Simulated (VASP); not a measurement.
**ScAlN2 in VASP 6.6.1, single-point calculation**

INCAR

```
ISPIN = 2
LWAVE = .FALSE.
GGA = PE
ISMEAR = -1
ENCUT = 520
PREC = Accurate
LREAL = .FALSE.
MAGMOM = 3 3 3 3
SIGMA = 0.02
NBANDS = 20
EDIFF = 1E-7
NELM = 120
LASPH = .TRUE.
ISIF = 2
NSW = 0
IVDW = 10
IBRION = -1
LCHARG = .FALSE.
```

KPOINTS

```
KPOINTS created by Atomic Simulation Environment
0
Monkhorst-Pack
12 12 6
0 0 0
```

POSCAR

```
Al Sc N
 1.0000000000000000
     3.3222976033129403    0.0000000000287195    0.0000000000000000
    -1.6611488016813416    2.8771941233868019    0.0000000000000000
     0.0000000000000000    0.0000000000000000    5.1666431348404078
 Al  Sc  N
   1   1   2
Cartesian
 -0.0000000000165811  1.9181294156007747 -0.0051965539837872
  1.6611488016481792  0.9590647078147471  2.5094370649767992
 -0.0000000000165811  1.9181294156007747  1.8706353805453531
  1.6611488016481792  0.9590647078147471  4.6667495944323489
```

The recommended PBE PAW datasets give the neutral cell 24 valence electrons.

Command

```
mpirun -np 1 vasp_std
```

Q: How does this run end, and what does it give?

A: It converged. Results: pressure 0.8 GPa; largest force 0.19 eV/Å; magnetic moment of the cell 0.00 μB.

OSZICAR

```
N       E                     dE             d eps       ncg     rms          rms(c)
DAV:   1     0.261794855713E+03    0.26179E+03   -0.11895E+04 18760   0.123E+03
DAV:   2     0.884370855251E+00   -0.26091E+03   -0.25296E+03 19528   0.381E+02
DAV:   3    -0.265517802495E+02   -0.27436E+02   -0.26163E+02 27552   0.119E+02
DAV:   4    -0.274400113918E+02   -0.88823E+00   -0.88594E+00 28320   0.229E+01
DAV:   5    -0.274501353720E+02   -0.10124E-01   -0.10121E-01 23100   0.219E+00    0.338E+01
DAV:   6    -0.315796077283E+02   -0.41295E+01   -0.37974E+01 29840   0.484E+01    0.106E+01
DAV:   7    -0.323823441982E+02   -0.80274E+00   -0.27172E+00 26172   0.138E+01    0.639E+00
DAV:   8    -0.323911632515E+02   -0.88191E-02   -0.15186E-01 24996   0.317E+00    0.338E+00
DAV:   9    -0.323760006712E+02    0.15163E-01   -0.58184E-02 29804   0.228E+00    0.645E-01
DAV:  10    -0.323809808988E+02   -0.49802E-02   -0.95993E-03 22156   0.884E-01    0.246E-01
DAV:  11    -0.323815354467E+02   -0.55455E-03   -0.23604E-03 28328   0.386E-01    0.148E-01
DAV:  12    -0.323817357078E+02   -0.20026E-03   -0.30708E-04 25624   0.136E-01    0.651E-02
DAV:  13    -0.323817779270E+02   -0.42219E-04   -0.38598E-05 23352   0.512E-02    0.234E-02
DAV:  14    -0.323817846168E+02   -0.66898E-05   -0.12356E-05 23824   0.264E-02    0.528E-03
DAV:  15    -0.323817851100E+02   -0.49327E-06   -0.75442E-07 26980   0.842E-03    0.236E-03
DAV:  16    -0.323817854174E+02   -0.30732E-06   -0.32529E-07 21412   0.436E-03    0.114E-03
DAV:  17    -0.323817854633E+02   -0.45940E-07   -0.42617E-08 16484   0.172E-03
   1 F= -.33464733E+02 E0= -.33464733E+02  d E =-.111054E-11  mag=    -0.0000
```

The shifted mesh misses Γ, so a band edge there is missed.

On sound settings PBE gives a gap of 3.20 eV on its mesh and a pressure of 3.1 GPa for the intended cell.

Cost: the VASP run behind this (4 atoms in its input) took 9.3 min (wall time) on one MPI rank of Intel Xeon Platinum 8488C. The host was shared, so the time is rough.
